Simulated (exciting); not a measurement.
# AgAu (P4/mmm) in exciting: reference runs

Reference runs on AgAu: the cell as given, then over a range of volumes.

Everything below comes from runs of exciting sodium. Logs are shortened: lines on timing, memory, paths and dates and some standing lists are left out, and cuts for length are marked.

## (1) The structure

The structure is tetragonal, space group P4/mmm (No. 123). Conventional cell: a = 3.057 Å, b = 3.057 Å, c = 4.295 Å, α = 90.00°, β = 90.00°, γ = 90.00°. Ag (site symmetry 4/mmm) has 8 Au at 3.05 Å and 4 Ag at 3.06 Å as nearest neighbours. Au (site symmetry 4/mmm) has 8 Ag at 3.05 Å and 4 Au at 3.06 Å as nearest neighbours.

The cell was built by a generator and needn't be a form met in nature.

## (2) Single point, PBEsol

Contents of input.xml:

```xml
<input>
  <title>AgAu</title>
  <structure speciespath="./" tshift="false">
    <crystal scale="1">
      <basevect>5.777611463621 0.000000000000 0.000000000000</basevect>
      <basevect>0.000000000000 5.777611463621 0.000000000000</basevect>
      <basevect>0.000000000000 0.000000000000 8.116927357228</basevect>
    </crystal>
    <species speciesfile="Ag.xml" rmt="2.3">
      <atom coord="0.000000000000 0.000000000000 0.000000000000"/>
    </species>
    <species speciesfile="Au.xml" rmt="2.3">
      <atom coord="0.500000000000 0.500000000000 0.500000000000"/>
    </species>
  </structure>
  <groundstate do="fromscratch" ngridk="9 9 6" rgkmax="9" gmaxvr="14" lmaxapw="10" lmaxmat="10" lmaxvr="8" xctype="GGA_PBE_SOL" stype="Fermi Dirac" swidth="0.00183747" nempty="18" ValenceRelativity="iora*" epsengy="1e-05" epspot="1e-05" maxscl="60" tforce="true" outputlevel="normal"/>
</input>
```

Potentials or basis: all-electron LAPW+lo, shipped species files, valence relativity iora*.

The run is started by

```bash
$ OMP_NUM_THREADS=1 exciting_smp
```

INFO.OUT:

```text
================================================================================
EXCITING SODIUM started
[... 10 lines left out ...]

 Lattice vectors (cartesian) :
      5.7776114636      0.0000000000      0.0000000000
      0.0000000000      5.7776114636      0.0000000000
      0.0000000000      0.0000000000      8.1169273572

 Reciprocal lattice vectors (cartesian) :
      1.0875056841      0.0000000000      0.0000000000
      0.0000000000      1.0875056841      0.0000000000
      0.0000000000      0.0000000000      0.7740842108

 Unit cell volume                           :     270.9494818474
 Brillouin zone volume                      :       0.9154850998

 Species :    1 (Ag)
     parameters loaded from                 :    Ag.xml
     name                                   :    silver
     nuclear charge                         :     -47.00000000
     electronic charge                      :      47.00000000
     atomic mass                            :  196631.69970000
     muffin-tin radius                      :       2.30000000
     # of radial points in muffin-tin       :     400

     atomic positions (lattice) :
       1 :   0.00000000  0.00000000  0.00000000

 Species :    2 (Au)
     parameters loaded from                 :    Au.xml
     name                                   :    gold
     nuclear charge                         :     -79.00000000
     electronic charge                      :      79.00000000
     atomic mass                            :  359048.05590000
     muffin-tin radius                      :       2.30000000
     # of radial points in muffin-tin       :     450

     atomic positions (lattice) :
       1 :   0.50000000  0.50000000  0.50000000

 Total number of atoms per unit cell        :       2

 Spin treatment                             :    spin-unpolarised

 Number of Bravais lattice symmetries       :      16
 Number of crystal symmetries               :      16

 k-point grid                               :       9    9    6
 Total number of k-points                   :      60
 k-point set is reduced with crystal symmetries

 R^MT_min * |G+k|_max (rgkmax)              :       9.00000000
 Species with R^MT_min                      :       1 (Ag)
 Maximum |G+k| for APW functions            :       3.91304348
 Maximum |G| for potential and density      :      14.00000000

 G-vector grid sizes                        :      27    27    40
 Total number of G-vectors                  :   12537

 Maximum angular momentum used for
     APW functions                          :      10
     computing H and O matrix elements      :      10
     potential and density                  :       8
     inner part of muffin-tin               :       2

 Total nuclear charge                       :    -126.00000000
 Total electronic charge                    :     126.00000000
 Total core charge                          :      76.00000000
 Total valence charge                       :      50.00000000

 Number of empty states                     :      18
 Total number of valence states             :      44

 Maximum Hamiltonian size                   :     323
 Maximum number of plane-waves              :     284
 Total number of local-orbitals             :      39

 Exchange-correlation type                  :      22
[... 23 lines left out ...]
+ SCF iteration number :    1                                                  +
++++++++++++++++++++++++++++++++++++++++++++++++++++++++++++++++++++++++++++++++
 Total energy                               :    -24330.02062916
 _______________________________________________________________
 Fermi energy                               :         0.29030695
 Kinetic energy                             :     27457.62422740
 Coulomb energy                             :    -51281.12531838
 Exchange energy                            :      -498.24996267
 Correlation energy                         :        -8.26957551

 DOS at Fermi energy (states/Ha/cell)       :        24.06069985

 Electron charges :
[... 30 lines left out ...]
                  atom     2    Au          :        76.63316361
     total charge in muffin-tins            :       121.73590269
     total charge                           :       126.00000000
[... 528 lines left out ...]
++++++++++++++++++++++++++++++++++++++++++++++++++++++++++++++++++++++++++++++++
+ SCF iteration number :   21                                                  +
++++++++++++++++++++++++++++++++++++++++++++++++++++++++++++++++++++++++++++++++
 Total energy                               :    -24357.44131354
 _______________________________________________________________
 Fermi energy                               :         0.25790559
 Kinetic energy                             :     27439.25438851
 Coulomb energy                             :    -51289.62737713
 Exchange energy                            :      -498.79364391
 Correlation energy                         :        -8.27468101

 DOS at Fermi energy (states/Ha/cell)       :        26.96674582

 Electron charges :
     core                                   :        76.00000000
     core leakage                           :         0.00142649
     valence                                :        50.00000000
     interstitial                           :         4.16077718
     charge in muffin-tin spheres :
                  atom     1    Ag          :        45.15210171
                  atom     2    Au          :        76.68712111
     total charge in muffin-tins            :       121.83922282
     total charge                           :       126.00000000

 RMS change in effective potential (target) :  0.261045E-09  ( 0.100000E-04)
 Absolute change in total energy   (target) :  0.270617E-05  ( 0.100000E-04)
 Charge distance                   (target) :  0.512732E-09  ( 0.100000E-04)
 Abs. change in max-nonIBS-force   (target) :   0.00000      ( 0.500000E-04)

++++++++++++++++++++++++++++++++++++++++++++++++++++++++++++++++++++++++++++++++
| Convergency criteria checked for the last 2 iterations                       +
| Convergence targets achieved. Performing final SCF iteration                 +
++++++++++++++++++++++++++++++++++++++++++++++++++++++++++++++++++++++++++++++++
 Total energy                               :    -24357.44131355
 _______________________________________________________________
 Fermi energy                               :         0.25790559
 Kinetic energy                             :     27439.25438852
 Coulomb energy                             :    -51289.62737715
 Exchange energy                            :      -498.79364391
 Correlation energy                         :        -8.27468101

 DOS at Fermi energy (states/Ha/cell)       :        26.96674585

 Electron charges :
     core                                   :        76.00000000
     core leakage                           :         0.00142649
     valence                                :        50.00000000
     interstitial                           :         4.16077718
     charge in muffin-tin spheres :
                  atom     1    Ag          :        45.15210171
                  atom     2    Au          :        76.68712111
     total charge in muffin-tins            :       121.83922282
     total charge                           :       126.00000000

++++++++++++++++++++++++++++++++++++++++++++++++++++++++++++++++++++++++++++++++
+ Self-consistent loop stopped                                                 +
++++++++++++++++++++++++++++++++++++++++++++++++++++++++++++++++++++++++++++++++
 STATE.OUT is written

--------------------------------------------------------------------------------
- Writing atomic positions and forces                                          -
--------------------------------------------------------------------------------

 Atomic positions (lattice) :
 atom     1  Ag  :     0.00000000    0.00000000    0.00000000
 atom     2  Au  :     0.50000000    0.50000000    0.50000000

 Total atomic forces including IBS (cartesian) :
 atom     1  Ag  :     0.00000000    0.00000000    0.00000000
 atom     2  Au  :     0.00000000    0.00000000    0.00000000

 Atomic force components including IBS (cartesian) :
 atom     1  Ag  :    -0.00000000    0.00000000    0.00000000   HF force
                 :    -0.00000000    0.00000000    0.00000000   core correction
                 :     0.00000000    0.00000000    0.00000000   IBS correction
 atom     2  Au  :     0.00000000    0.00000000    0.00000000   HF force
                 :     0.00000000    0.00000000    0.00000000   core correction
                 :    -0.00000000    0.00000000    0.00000000   IBS correction

********************************************************************************
[... 7 lines left out ...]
| EXCITING SODIUM stopped                                                      =
================================================================================
```

Run time: 3.2 min. Hardware: 1 thread of Arm Neoverse V2, shared host; peak memory 0.13 GiB.

Results:

* Free energy: -662799.7508 eV
* Band gap on the k mesh: none (metal or under the smearing width)
* All electrons inside the program's atomic spheres: Ag 45.15; Au 76.69 (radii Ag 2.3, Au 2.3 bohr)

Levels at points of the mesh, in eV from the Fermi level:
```csv
k point,band 21,band 22,band 23,band 24,band 25,band 26,band 27,band 28,band 29,band 30
"(0.00, 0.00, 0.00)",-3.21,-3.05,-2.18,-2.07,-2.07,1.66,5.32,9.60,9.60,15.03
"(0.00, 0.00, 0.50)",-3.29,-3.29,-3.08,-2.95,-2.95,-2.34,13.05,13.05,13.65,13.65
```

Caveat: the log's total energy holds no entropy term; the free energy is that total less TS from the occupations; the basis of Au and Ba changes in steps between geometries, so energy differences can be off by several meV.

## (3) Equation of state, PBEsol, 18.87 Å³/atom (volume scaled by 0.94)

Contents of input.xml:

```xml
<input>
  <title>AgAu</title>
  <structure speciespath="./" tshift="false">
    <crystal scale="1">
      <basevect>5.659667931258 0.000000000000 0.000000000000</basevect>
      <basevect>0.000000000000 5.659667931258 0.000000000000</basevect>
      <basevect>0.000000000000 0.000000000000 7.951229284647</basevect>
    </crystal>
    <species speciesfile="Ag.xml" rmt="2.3">
      <atom coord="0.000000000000 0.000000000000 0.000000000000"/>
    </species>
    <species speciesfile="Au.xml" rmt="2.3">
      <atom coord="0.500000000000 0.500000000000 0.500000000000"/>
    </species>
  </structure>
  <groundstate do="fromscratch" ngridk="9 9 6" rgkmax="9" gmaxvr="14" lmaxapw="10" lmaxmat="10" lmaxvr="8" xctype="GGA_PBE_SOL" stype="Fermi Dirac" swidth="0.00183747" nempty="18" ValenceRelativity="iora*" epsengy="1e-05" epspot="1e-05" maxscl="60" outputlevel="normal"/>
</input>
```

Potentials or basis: all-electron LAPW+lo, shipped species files, valence relativity iora*.

The run is started by

```bash
$ OMP_NUM_THREADS=1 exciting_smp
```

Wall time 2.5 min (1 thread of Arm Neoverse V2, shared host); peak memory 0.13 GiB.

Results (log left out):

```yaml
Free_energy: -662799.9826 eV
Band_gap_on_the_k_mesh: none (metal or under the smearing width)
All_electrons_inside_the_program's_atomic_spheres: Ag 45.18; Au 76.71 (radii Ag 2.3, Au 2.3 bohr)
```

Caveat: the log's total energy holds no entropy term; the free energy is that total less TS from the occupations; the basis of Au and Ba changes in steps between geometries, so energy differences can be off by several meV.

## (4) Equation of state, PBEsol, 19.27 Å³/atom (volume scaled by 0.96)

input.xml, as its differences from that of step 3:

```diff
@@ -4,5 +4,5 @@
     <crystal scale="1">
-      <basevect>5.659667931258 0.000000000000 0.000000000000</basevect>
-      <basevect>0.000000000000 5.659667931258 0.000000000000</basevect>
-      <basevect>0.000000000000 0.000000000000 7.951229284647</basevect>
+      <basevect>5.699526060945 0.000000000000 0.000000000000</basevect>
+      <basevect>0.000000000000 5.699526060945 0.000000000000</basevect>
+      <basevect>0.000000000000 0.000000000000 8.007225701896</basevect>
     </crystal>
```

The run is started by

```bash
$ OMP_NUM_THREADS=1 exciting_smp
```

Wall time 4.8 min (1 thread of Arm Neoverse V2, shared host); peak memory 0.14 GiB.

Results (log left out):

```
Free energy                                       : -662799.8800 eV
Band gap on the k mesh                            : none (metal or under the smearing width)
All electrons inside the program's atomic spheres : Ag 45.17; Au 76.70 (radii Ag 2.3, Au 2.3 bohr)
```

Caveat: the log's total energy holds no entropy term; the free energy is that total less TS from the occupations; the basis of Au and Ba changes in steps between geometries, so energy differences can be off by several meV.

## (5) Equation of state, PBEsol, 19.67 Å³/atom (volume scaled by 0.98)

input.xml, as its differences from that of step 4:

```diff
@@ -4,5 +4,5 @@
     <crystal scale="1">
-      <basevect>5.699526060945 0.000000000000 0.000000000000</basevect>
-      <basevect>0.000000000000 5.699526060945 0.000000000000</basevect>
-      <basevect>0.000000000000 0.000000000000 8.007225701896</basevect>
+      <basevect>5.738834379352 0.000000000000 0.000000000000</basevect>
+      <basevect>0.000000000000 5.738834379352 0.000000000000</basevect>
+      <basevect>0.000000000000 0.000000000000 8.062449693213</basevect>
     </crystal>
```

The run is started by

```bash
$ OMP_NUM_THREADS=1 exciting_smp
```

Run time: 3.5 min. Hardware: 1 thread of Arm Neoverse V2, shared host; peak memory 0.14 GiB.

Results (log left out):

- Free energy: -662799.8155 eV
- Band gap on the k mesh: none (metal or under the smearing width)
- All electrons inside the program's atomic spheres: Ag 45.16; Au 76.69 (radii Ag 2.3, Au 2.3 bohr)

Caveat: the log's total energy holds no entropy term; the free energy is that total less TS from the occupations; the basis of Au and Ba changes in steps between geometries, so energy differences can be off by several meV.

## (6) Equation of state, PBEsol, 20.08 Å³/atom

input.xml, as its differences from that of step 5:

```diff
@@ -4,5 +4,5 @@
     <crystal scale="1">
-      <basevect>5.738834379352 0.000000000000 0.000000000000</basevect>
-      <basevect>0.000000000000 5.738834379352 0.000000000000</basevect>
-      <basevect>0.000000000000 0.000000000000 8.062449693213</basevect>
+      <basevect>5.777611463621 0.000000000000 0.000000000000</basevect>
+      <basevect>0.000000000000 5.777611463621 0.000000000000</basevect>
+      <basevect>0.000000000000 0.000000000000 8.116927357228</basevect>
     </crystal>
```

Potentials or basis: all-electron LAPW+lo, shipped species files, valence relativity iora*.

The run is started by

```bash
$ OMP_NUM_THREADS=1 exciting_smp
```

It took 3.2 min on 1 thread of Arm Neoverse V2, shared host; peak memory 0.13 GiB.

The run converged. Its results:

```
Free energy                                       : -662799.7508 eV
Band gap on the k mesh                            : none (metal or under the smearing width)
All electrons inside the program's atomic spheres : Ag 45.15; Au 76.69 (radii Ag 2.3, Au 2.3 bohr)
```

Caveat: the log's total energy holds no entropy term; the free energy is that total less TS from the occupations; the basis of Au and Ba changes in steps between geometries, so energy differences can be off by several meV.

## (7) Equation of state, PBEsol, 20.48 Å³/atom (volume scaled by 1.02)

input.xml, as its differences from that of step 6:

```diff
@@ -4,5 +4,5 @@
     <crystal scale="1">
-      <basevect>5.777611463621 0.000000000000 0.000000000000</basevect>
-      <basevect>0.000000000000 5.777611463621 0.000000000000</basevect>
-      <basevect>0.000000000000 0.000000000000 8.116927357228</basevect>
+      <basevect>5.815874906344 0.000000000000 0.000000000000</basevect>
+      <basevect>0.000000000000 5.815874906344 0.000000000000</basevect>
+      <basevect>0.000000000000 0.000000000000 8.170683409669</basevect>
     </crystal>
```

The run is started by

```bash
$ OMP_NUM_THREADS=1 exciting_smp
```

Run time: 3.6 min. Hardware: 1 thread of Arm Neoverse V2, shared host; peak memory 0.13 GiB.

The run converged. Its results:

```yaml
Free_energy: -662799.6821 eV
Band_gap_on_the_k_mesh: none (metal or under the smearing width)
All_electrons_inside_the_program's_atomic_spheres: Ag 45.14; Au 76.68 (radii Ag 2.3, Au 2.3 bohr)
```

Caveat: the log's total energy holds no entropy term; the free energy is that total less TS from the occupations; the basis of Au and Ba changes in steps between geometries, so energy differences can be off by several meV.

## (8) Equation of state, PBEsol, 20.88 Å³/atom (volume scaled by 1.04)

input.xml, as its differences from that of step 7:

```diff
@@ -4,5 +4,5 @@
     <crystal scale="1">
-      <basevect>5.815874906344 0.000000000000 0.000000000000</basevect>
-      <basevect>0.000000000000 5.815874906344 0.000000000000</basevect>
-      <basevect>0.000000000000 0.000000000000 8.170683409669</basevect>
+      <basevect>5.853641386057 0.000000000000 0.000000000000</basevect>
+      <basevect>0.000000000000 5.853641386057 0.000000000000</basevect>
+      <basevect>0.000000000000 0.000000000000 8.223741282006</basevect>
     </crystal>
```

The run is started by

```bash
$ OMP_NUM_THREADS=1 exciting_smp
```

It took 4.6 min on 1 thread of Arm Neoverse V2, shared host; peak memory 0.14 GiB.

It converged, with:

* Free energy: -662799.5618 eV
* Band gap on the k mesh: none (metal or under the smearing width)
* All electrons inside the program's atomic spheres: Ag 45.14; Au 76.68 (radii Ag 2.3, Au 2.3 bohr)

Caveat: the log's total energy holds no entropy term; the free energy is that total less TS from the occupations; the basis of Au and Ba changes in steps between geometries, so energy differences can be off by several meV.

## (9) Equation of state, PBEsol, 21.28 Å³/atom (volume scaled by 1.06)

input.xml, as its differences from that of step 8:

```diff
@@ -4,5 +4,5 @@
     <crystal scale="1">
-      <basevect>5.853641386057 0.000000000000 0.000000000000</basevect>
-      <basevect>0.000000000000 5.853641386057 0.000000000000</basevect>
-      <basevect>0.000000000000 0.000000000000 8.223741282006</basevect>
+      <basevect>5.890926731294 0.000000000000 0.000000000000</basevect>
+      <basevect>0.000000000000 5.890926731294 0.000000000000</basevect>
+      <basevect>0.000000000000 0.000000000000 8.276123212159</basevect>
     </crystal>
```

Potentials or basis: all-electron LAPW+lo, shipped species files, valence relativity iora*.

The run is started by

```bash
$ OMP_NUM_THREADS=1 exciting_smp
```

It took 3.4 min on 1 thread of Arm Neoverse V2, shared host; peak memory 0.14 GiB.

Results (log left out):

- Free energy: -662799.5228 eV
- Band gap on the k mesh: none (metal or under the smearing width)
- All electrons inside the program's atomic spheres: Ag 45.13; Au 76.67 (radii Ag 2.3, Au 2.3 bohr)

Caveat: the log's total energy holds no entropy term; the free energy is that total less TS from the occupations; the basis of Au and Ba changes in steps between geometries, so energy differences can be off by several meV.
